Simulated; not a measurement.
An input:

```yaml
crystal:
  lattice:
    - [3.2252761513, 0.0, 0.0]
    - [-1.6126380756, 2.7931710812, 0.0]
    - [0.0, 0.0, 5.105671191]
  atoms:
    - { symbol: Hf, position: [0.3333333333, 0.6666666667, 0.25] }
    - { symbol: Hf, position: [0.6666666667, 0.3333333333, 0.75] }
hamiltonian:
  xc: revpbe
  pseudopotentials:
    kind: paw
    paw:
      Hf: "pseudopotentials/Hf.paw"
basis:
  ecutwfc: 420
  fft_grid_basis: typed
kpoints:
  mp_grid: { grid: [18, 18, 10], shift: [0, 0, 0] }
magnetization:
  spin_polarized: false
scf:
  occupations: { method: fermi_dirac, width: 0.1 }
```

Output

```
Engine: dft, x86_64-unknown-linux-gnu
Pseudopotentials: kind: paw
Pseudopotential: Hf, paw, valence charge 26, recommended cutoff 420 eV (normal) 
Functional definition: revPBE
  parameter kappa = 1.245
  parameter beta = 0.06672455060314922
  exchange = pbe_x(kappa = kappa, mu = beta*pi^2/3)
  correlation = pbe_c(beta = beta)
Crystal: 2 atoms, lattice volume = 45.996 Å³
Basis set: ecut = 420 eV, 929 PW (Γ)
Bands: 32, of which v1, the nominal top of the filled ones, is band 26 counted from 1 (25 counted from 0)
Symmetry: 24 space group operations
Space group: P63/mmc (ITA 194), of the structure as read, at distance tolerance 3.6e-5 Å
k-points: 222 of 3240
Non-local potential: Hf, projectors of the file, l = 0: 3, l = 1: 2, l = 2: 2, l = 3: 3
PAW form: soft (Blöchl's): semilocal exchange-correlation on the pseudo side does not see the compensation charge
PAW frozen core: Hf, regenerated for the run's functional, and the local potential with it (the file was generated under x = pbe(κ = 0.804, μ = 0.2195149727645171), c = pbe(β = 0.06672455060314922))
PAW one-centre angular grid: Hf, 590 points (default); XC on 64 Gauss nodes
Initial density: superposition of atomic densities (neutral atoms: chi_scale 0, normalization atom), corrected by the library's trained network
Initial wavefunctions: pseudopotential atomic-orbital guess
Functional: x = revpbe(κ = 1.245, μ = 0.2195149727645171), c = pbe(β = 0.06672455060314922)
SCF iter   1: F=—  HF=-31460.438785 eV  |F-HF|=—  |Δ(HF+E_count)|=         —  Δρ=3.60e-3  dr2=3.11e-3  ethr=1.77e-3  ⟨swp⟩=4.3  Hψ=23247  notcnv=0
SCF iter   2: F=—  HF=-31460.439693 eV  |F-HF|=—  |Δ(HF+E_count)|=   9.07e-4  Δρ=2.30e-3  dr2=1.45e-3  ethr=5.99e-6  ⟨swp⟩=2.3  Hψ=12430  notcnv=0
SCF iter   3: F=—  HF=-31460.440234 eV  |F-HF|=—  |Δ(HF+E_count)|=   5.41e-4  Δρ=3.80e-4  dr2=4.94e-5  ethr=2.78e-6  ⟨swp⟩=2.0  Hψ=11111  notcnv=0
SCF iter   4: F=—  HF=-31460.440122 eV  |F-HF|=—  |Δ(HF+E_count)|=   1.12e-4  Δρ=2.91e-4  dr2=2.27e-5  ethr=9.51e-8  ⟨swp⟩=2.8  Hψ=13846  notcnv=0
SCF iter   5: F=—  HF=-31460.440124 eV  |F-HF|=—  |Δ(HF+E_count)|=   1.35e-6  Δρ=3.25e-5  dr2=3.31e-7  ethr=4.36e-8  ⟨swp⟩=2.4  Hψ=10092  notcnv=0
SCF iter   6: F=—  HF=-31460.440124 eV  |F-HF|=—  |Δ(HF+E_count)|=   6.45e-7  Δρ=1.81e-5  dr2=6.60e-8  ethr=1.92e-10  ⟨swp⟩=4.2  Hψ=22981  notcnv=0
SCF iter   7: F=-31460.440124 eV  HF=-31460.440124 eV  |F-HF|=1.12e-8  |Δ(HF+E_count)|=   1.06e-7  Δρ=5.95e-6  dr2=1.65e-8  ethr=1.27e-10  ⟨swp⟩=3.2  Hψ=19178  notcnv=0
SCF 1 converged in 7 iterations: F = -31460.440124 eV  dr2 = 1.65e-8
SCF converged after 7 iterations
Free energy (F): -31460.440124 eV
Harris-Foulkes:  -31460.440124 eV  (|F-HF|=1.12e-8)
Internal energy: -31460.383758 eV  (E = F + TS)
E sigma→0 (E₀):  -31460.411941 eV
Entropy (-TS):   -0.056366 eV (-28.183 meV/atom)
Fermi energy:    19.373239 eV
--- Per-component energies (eV) ---
  E_band       = 41.700224
  E_kinetic    = 846.472236
  E_local      = -10287.486274  (includes V_loc(G=0)·N_el)
  E_nonlocal   = -2491.268141
  E_hartree    = 4829.354761
  E_xc         = -600.215282
  E_vxc        = -531.338294  (∫ρ·V_xc dr)
  E_paw        = -13872.304050  (= ΣΔE_a)
  E_vpaw       = 2846.626266  (= ΣTr[D̂ρ^β])
  E_aug_tail   = -0.000002  (compensation charges beyond the density's cutoff)
  E_ewald      = -9884.672669
  E_core_change = -0.264337  (= ΣΔE_core)
  E_smearing   = -0.056366  (= −TS)
  E_closure    = 0.000000  (closes the sum)
  Σ components = -31460.440124   (vs F -31460.440124, Δ=0.00e0)
```

The run behind this (2 atoms in its input) took 4.4 s of wall time on 4 threads (processor not recorded). The program was a development build.
